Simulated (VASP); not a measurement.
Wanted: the native input for a VASP 6.6.1 run.

```yaml
Task: single point
Functional: PBE
Dispersion: D3(BJ)
Potentials_or_basis: VASP PAW PBE potentials, release 64 (Cu, N)
Cutoff: 400 eV
k_mesh: 6 × 6 × 1
Occupations: methfessel-paxton, width 0.1 eV
Spin: no spin polarisation
Further_INCAR_settings: LREAL = Auto; ALGO = Fast; EDIFF = 1e-06; NBANDS = 104; ISYM = 0
```

The structure of Cu16N lies in POSCAR:

```
Cu16N
1.0
    5.1053109602      0.0000000000      0.0000000000
    0.0000000000      5.1053109602      0.0000000000
    0.0000000000      0.0000000000     21.9150000000
Cu N
16 1
Direct
    0.2500000000      0.2500000000      0.1141000000
    0.7500000000      0.2500000000      0.1141000000
    0.2500000000      0.7500000000      0.1141000000
    0.7500000000      0.7500000000      0.1141000000
    0.0000000000      0.0000000000      0.1964000000
    0.5000000000      0.0000000000      0.1964000000
    0.0000000000      0.5000000000      0.1964000000
    0.5000000000      0.5000000000      0.1964000000
    0.2500000000      0.2500000000      0.2767000000
    0.7500000000      0.2500000000      0.2770000000
    0.2500000000      0.7500000000      0.2770000000
    0.7500000000      0.7500000000      0.2797000000
    0.9949000000      0.9949000000      0.3601000000
    0.5051000000      0.9949000000      0.3601000000
    0.9949000000      0.5051000000      0.3601000000
    0.5051000000      0.5051000000      0.3601000000
    0.2500000000      0.2500000000      0.3825000000
```

The cell was built by a generator and needn't be a form met in nature.

These files were run (other wordings do the same):

INCAR

```
SYSTEM = Cu16N
ALGO = Fast
EDIFF = 1E-6
ENCUT = 400
GGA = PE
ISIF = 2
ISMEAR = 1
ISYM = 0
IVDW = 12
KPAR = 4
LASPH = .TRUE.
LCHARG = .FALSE.
LREAL = Auto
LWAVE = .FALSE.
NBANDS = 104
NELM = 60
PREC = Accurate
SIGMA = 0.1
```

KPOINTS

```
k-points
0
G
  6 6 1
  0 0 0
```

Potentials or basis: VASP PAW PBE potentials, release 64 (Cu, N).

The run is started by

```console
$ cat potpaw_PBE.64/Cu/POTCAR potpaw_PBE.64/N/POTCAR > POTCAR
$ mpirun -np 4 vasp_std > vasp.out
```

It gave:

| Property | Result |
| --- | --- |
| Largest force | 0.254 eV/Å |
| Band gap on the k mesh | none (metal or under the smearing width) |
| Dispersion energy per atom | -0.398 eV |

Caveat: the run has no spin polarisation.

Run time: 7 min on 4 MPI ranks on Intel(R) Xeon(R) Platinum 8488C (Sapphire Rapids) (shared host), peak memory 0.75 GiB a rank.
